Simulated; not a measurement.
Theory: DFT PBE, scalar-relativistic, plane waves, PAW. All cells share a 420 eV cutoff and Γ-centred k meshes spaced about 0.3 Å⁻¹ or finer (0.25 for metals, 2π included). No spin polarisation in the final relaxations.

All energies are static (0 K, no zero-point motion). All come from trial cells, and lower structures may exist.

Problem. Which of these relaxed structures of Mg3ZrN3 is the lowest in energy?
A.

```xyz
7
Lattice="4.2338 0.0000 0.0000 0.0000 4.2338 0.0000 0.0000 0.0000 5.2122" Properties=species:S:1:pos:R:3 pbc="T T T"
Mg    0.0000    0.0000    3.9957
Mg    2.1169    0.0000    1.4950
Mg    0.0000    2.1169    1.4950
Zr    2.1169    2.1169    4.0180
N     2.1169    0.0000    3.6107
N     0.0000    2.1169    3.6107
N     0.0000    0.0000    0.9893
```

B.

```xyz
7
Lattice="-2.2294 2.2443 4.4335 2.2294 -2.2443 4.4335 2.2294 2.2443 -4.4335" Properties=species:S:1:pos:R:3 pbc="T T T"
Mg    0.0000    0.0000    2.3428
Mg    0.0000    0.0000    6.5242
Mg    0.0000    2.2443    0.0000
Zr    2.2294    0.0000    0.0000
N     0.0000    2.2443    2.2981
N     2.2294    0.0000    2.1354
N     0.0000    0.0000    4.4335
```

C.

```xyz
7
Lattice="4.4644 0.0000 0.0000 0.0000 4.4644 0.0000 0.0000 0.0000 4.4644" Properties=species:S:1:pos:R:3 pbc="T T T"
Mg    0.0000    2.2322    0.0000
Mg    0.0000    0.0000    2.2322
Mg    2.2322    0.0000    0.0000
Zr    2.2322    2.2322    2.2322
N     2.2322    0.0000    2.2322
N     2.2322    2.2322    0.0000
N     0.0000    2.2322    2.2322
```

Solution. C. It has space group Pm-3m (No. 221); the next, B, with space group Immm (No. 71), lies 170 meV/atom higher. Counting N atoms around Mg and Zr (those within 1.25 times the shortest such distance or 1.15 times the sum of covalent radii; a slash parts the counts of unlike sites), the lowest has Mg 4, Zr 6 and the next has Mg 4/5, Zr 4.

With atoms moved at random, Pm-3m came back. Without a clear test, and held by symmetry: Immm and P4mm. Some candidate types were left out of the draw beforehand, so a known form may be missing.

Time and hardware: 6 of the runs behind this (PBE cell relaxation; inputs of 7 atoms) took 18 s to 4.6 min of wall time each (median 42 s), on one thread of Intel Xeon Platinum 8375C (Ice Lake). Launch command: `dft run input.yaml --threads 1 --pin off --max-ram 2560MiB --backend cpu --events-out ev --progress --plain --runs-dir out`. The hosts were shared, and the program was a development build.
